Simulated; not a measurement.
All numbers below come from DFT PBE, scalar-relativistic, plane waves, PAW, and for the lanthanide a 4f-in-core norm-conserving potential. Settings: cutoff 690 eV, Γ-centred meshes spaced at most about 0.3 Å⁻¹, and about 0.25 Å⁻¹ or finer for metals (2π included), Gaussian smearing. No spin polarisation.

Each guess is relaxed in cell and atoms at zero pressure, on a coarse mesh first where it starts far from rest and then on a converged one. The steps can't lower the symmetry of the start, but it can rise. Energies are static (0 K, no zero-point motion).

Two unrelaxed guesses for Sm2F:

Guess 1.

Space group P6/mmm (No. 191). a = 4.656 Å, b = 4.656 Å, c = 3.828 Å, α = 90.00°, β = 90.00°, γ = 120.00°
```
atom  site  symmetry       x       y       z
  Sm    2d      -6m2  0.3333  0.6667  0.5000
   F    1b     6/mmm  0.0000  0.0000  0.5000
```

Guess 2.

Space group F-43m (No. 216). a = 6.275 Å, b = 6.275 Å, c = 6.275 Å, α = 90.00°, β = 90.00°, γ = 90.00°
| atom | site | symmetry | x | y | z |
| --- | --- | --- | --- | --- | --- |
| Sm | 4d | -43m | 0.2500 | 0.2500 | 0.7500 |
| Sm | 4b | -43m | 0.5000 | 0.0000 | 0.0000 |
| F | 4a | -43m | 0.0000 | 0.0000 | 0.0000 |

Question: Which guess leads to the lower structure, and by how much?

Answer: Guess 1 ends lower, by 0.42 eV/atom. Guess 1: P6/mmm at 24.0 Å³/atom → P6/mmm at 25.6 Å³/atom; Guess 2: F-43m at 20.6 Å³/atom → F-43m at 23.9 Å³/atom. Counting F atoms around Sm (those within 1.25 times the shortest such distance or 1.15 times the sum of covalent radii, 1.27 where that leaves under three; the shortest distance is added where it exceeds 1.18 times the sum of covalent radii; a slash parts the counts of unlike sites), the end of guess 1 has Sm 3 and the end of guess 2 has Sm 4/6 from 3.3 Å. End of guess 1. Conventional cell: a = 5.196 Å, c = 3.286 Å. Sm has 3 Sm at 3.00 Å, 3 F at 3.00 Å and 2 Sm at 3.29 Å; F is surrounded by 6 Sm at 3.00 Å and 2 F at 3.29 Å. End of guess 2. Conventional cell: a = 6.594 Å. Sm on its first site has 4 F at 2.86 Å and 4 Sm at 2.86 Å; Sm on its second site has 4 Sm at 2.86 Å and 6 F at 3.30 Å; around F lie 4 Sm at 2.86 Å and 6 Sm at 3.30 Å.

Ends held by symmetry can be saddle points. Neither end is the lowest form computed: that has space group P-4m2 (No. 115) and lies 1.29 eV/atom below the better end. In P6/mmm, F-43m an odd number of valence electrons (the lanthanide is held trivalent, its 4f shell in the core) allows no gap without spin; another valence of the lanthanide, a larger cell or a magnetic state could open one. Some candidate types were left out of the draw beforehand, so a known form may be missing.

The lanthanide is trivalent by construction, without f bands, f moments or other valences.
